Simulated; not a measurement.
All numbers below come from DFT PBE, scalar-relativistic, plane waves, PAW. Cutoff 420 eV, Γ-centred meshes of about 0.25 Å⁻¹ or finer for metals and 0.3 Å⁻¹ for insulators (2π included), Gaussian smearing. No spin polarisation.

Relaxed structures of In₂GeO₃, with energies over the first row. Coordination counts O atoms around Ge and In (those within 1.25 times the shortest such distance or 1.15 times the sum of covalent radii, 1.27 where that leaves under three; a plus sign parts nearer from farther groups; the shortest distance is added where it exceeds 1.18 times the sum of covalent radii; a slash parts the counts of unlike sites).

| # | form | sites | V (Å³/atom) | coordination | ΔE (meV/atom) |
| --- | --- | --- | --- | --- | --- |
| 1 | Cmc2_1 | In 8b; Ge 4a; O 4a, 8b | 18.4 | In 2, Ge 4 | 0 |
| 2 | C2/m | In 2b, 2c, 4h; Ge 4g; O 8j, 4i | 15.4 | In 2 from 2.7 Å/6, Ge 6 | 35 |
| 3 | Cmcm | In 8g; Ge 4c; O 4c, 8e | 16.9 | In 3, Ge 1+4 | 58 |

A further structure, relaxed alike:

```cif
data_structure
_symmetry_space_group_name_H-M 'P-3m1'
_symmetry_Int_Tables_number 164
_cell_length_a 5.8432
_cell_length_b 5.8432
_cell_length_c 6.3584
_cell_angle_alpha 90.000
_cell_angle_beta 90.000
_cell_angle_gamma 120.000
_cell_volume 188.01
loop_
_atom_site_label
_atom_site_type_symbol
_atom_site_symmetry_multiplicity
_atom_site_Wyckoff_symbol
_atom_site_fract_x
_atom_site_fract_y
_atom_site_fract_z
_atom_site_occupancy
In1 In 1 b 0.00000 0.00000 0.50000 1
In2 In 2 d 0.33333 0.66667 0.67384 1
In3 In 1 a 0.00000 0.00000 0.00000 1
Ge1 Ge 2 d 0.66667 0.33333 0.86625 1
O1 O 6 i 0.84022 0.15978 0.75485 1
```

Task: Place it among the others.

Result: It is the highest, 101 meV/atom above row 1, with space group P-3m1 (No. 164) and 15.7 Å³/atom. The shortest distance is 1.89 Å (Ge–O) in this cell and 1.75 Å (Ge–O) in row 1. Around In on a site of symmetry -3m lie 6 O at 2.29 Å; In on a site of symmetry 3m has 1 Ge at 2.92 Å, 6 O at 2.97 Å and 3 O at 3.24 Å; around Ge lie 3 O at 1.89 Å and 1 In at 2.92 Å; around O lie 1 Ge at 1.89 Å, 2 In at 2.25–2.29 Å, 2 O at 2.80 Å, 2 In at 2.97 Å, 2 O at 3.04 Å and 1 In at 3.24 Å; 1 more site not described.

The k mesh leaves some 4 meV/atom of noise in the energy of each metallic cell. Weakly bound directions are ill-defined at this level, which has no dispersion term (Cmc2_1, Cmcm), and this can change margins and order among such cells. With atoms moved at random, row 1 came back. Row 2, row 3 and the further cell had no clear such test and can be saddle points.

Cost: 4 of the runs behind this (PBE cell relaxation; inputs of 12 atoms) took 2 to 8.4 min of wall time each, on one thread of Arm Neoverse V2. Launch command: `dft run input.yaml --threads 1 --pin off --max-ram 2560MiB --backend cpu --events-out ev --progress --plain --runs-dir out`. The hosts were shared, so the times are rough. The program was a development build.
